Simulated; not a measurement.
**Polymorphs of ZnGe2N3**

All numbers below come from an electronic-structure code, DFT PBE, scalar-relativistic, plane waves, PAW. All cells share a 420 eV cutoff and Γ-centred k meshes spaced at most about 0.3 Å⁻¹ (about 0.25 or finer for metals, 2π included). No spin polarisation.

Energies over the elements count from the elements' standard structures at the same level (N₂ as a molecule), with no fitted energy shifts.

Temperature and zero-point effects are left out. Larger cells and other orderings weren't all tried, so the list isn't exhaustive. No dispersion correction is applied, so the spacing and binding between layers, chains or molecules are poorly described (P4mm at 19.3 Å³/atom, P6/mmm), and this can change margins and order among such cells. In P-3m1, P4mm at 13.6 Å³/atom, P4mm at 19.3 Å³/atom, P-4m2, P6/mmm and others an odd number of electrons in the primitive cell allows no gap without spin; a larger cell or a magnetic state could open one.

Invented guesses were relaxed alike, and ends that match in structure were merged. ΔE counts from the first row. Coordination counts N atoms around Ge and Zn (those within 1.25 times the shortest such distance or 1.15 times the sum of covalent radii, 1.27 where that leaves under three; a plus sign parts nearer from farther groups; the shortest distance is added where it exceeds 1.18 times the sum of covalent radii; a slash parts the counts of unlike sites). The ends were matched against large subsets of the Crystallography Open Database and the Materials Project, so a missing match doesn't prove that a structure is unreported.

| # | reached from | type and space group | atoms | Å³/atom | coordination | ΔE (meV/atom) | gap on mesh (eV) | in databases |
| --- | --- | --- | --- | --- | --- | --- | --- | --- |
| 1 | Li3CeBi2 type (P-3m1) | P-3m1 (No. 164) | 6 | 10.3 | Zn 6, Ge 6 | 0 | 0.00 | no match |
| 2 | Zr2P3S type (P4mm) | P4mm (No. 99) | 6 | 13.6 | Zn 4 from 2.5 Å, Ge 4/5 | 198 | 0.00 | no match |
| 3 | random cell | P4mm (No. 99) | 6 | 19.3 | Zn 4, Ge 1/1+4 | 298 | 0.00 | no match |
| 4 | Li3MnAs2 type (P-4m2) | P-4m2 (No. 115) | 6 | 12.8 | Zn 4+2 from 2.5 Å, Ge 4 | 641 | 0.00 | no match |
| 5 | random cell | P6/mmm (No. 191) | 6 | 19.1 | Zn 12 from 3.5 Å, Ge 3 | 706 | 0.00 | no match |
| 6 | Sr2AlGa3 type (P-6m2) | P-6m2 (No. 187) | 6 | 12.8 | Zn 3, Ge 6+3 from 2.4 Å | 1010 | 0.00 | no match |
| 7 | random cell | P4/mmm (No. 123) | 6 | 22.5 | Zn 4, Ge 1 | 1235 | 0.00 | no match |

The lowest: Space group P-3m1 (No. 164), trigonal, a = 3.060 Å, c = 7.642 Å. Around Zn lie 6 N at 2.27 Å; Ge is surrounded by 3 N at 2.07 Å and 3 N at 2.20 Å; N on a site of symmetry 3m has 3 Ge at 2.07 Å and 3 Zn at 2.27 Å; N on a site of symmetry -3m is surrounded by 6 Ge at 2.20 Å. Its energy over the elements is +0.39 eV/atom. A positive value: parting into the elements would lower its energy. An observed structure of this formula, if there is one, may be missing.

```xyz
6
Lattice="3.0596 0.0000 0.0000 -1.5298 2.6497 0.0000 0.0000 0.0000 7.6420" Properties=species:S:1:pos:R:3 pbc="T T T"
Zn    0.0000    0.0000    0.0000
Ge    0.0000    1.7665    2.5068
Ge    1.5298    0.8832    5.1352
N     0.0000    1.7665    6.2129
N     1.5298    0.8832    1.4291
N     0.0000    0.0000    3.8210
```

The second: Space group P4mm (No. 99), tetragonal, a = 3.474 Å, c = 6.784 Å. Zn is surrounded by 1 Ge at 2.47 Å and 4 N at 2.51 Å; around Ge on its first site lie 4 N at 2.02 Å and 1 Zn at 2.47 Å; Ge on its second site has 1 N at 1.83 Å and 4 N at 1.98 Å; N on a site of symmetry 2mm has 4 Ge at 1.98–2.02 Å and 4 N at 2.46 Å; 1 more site not described. The shortest distance is 2.07 Å (Ge–N) in the first and 1.83 Å (Ge–N) in the second. Cells relaxed within their symmetry can be saddle points. Some types were kept out of the candidates beforehand, so the set may lack a known form.
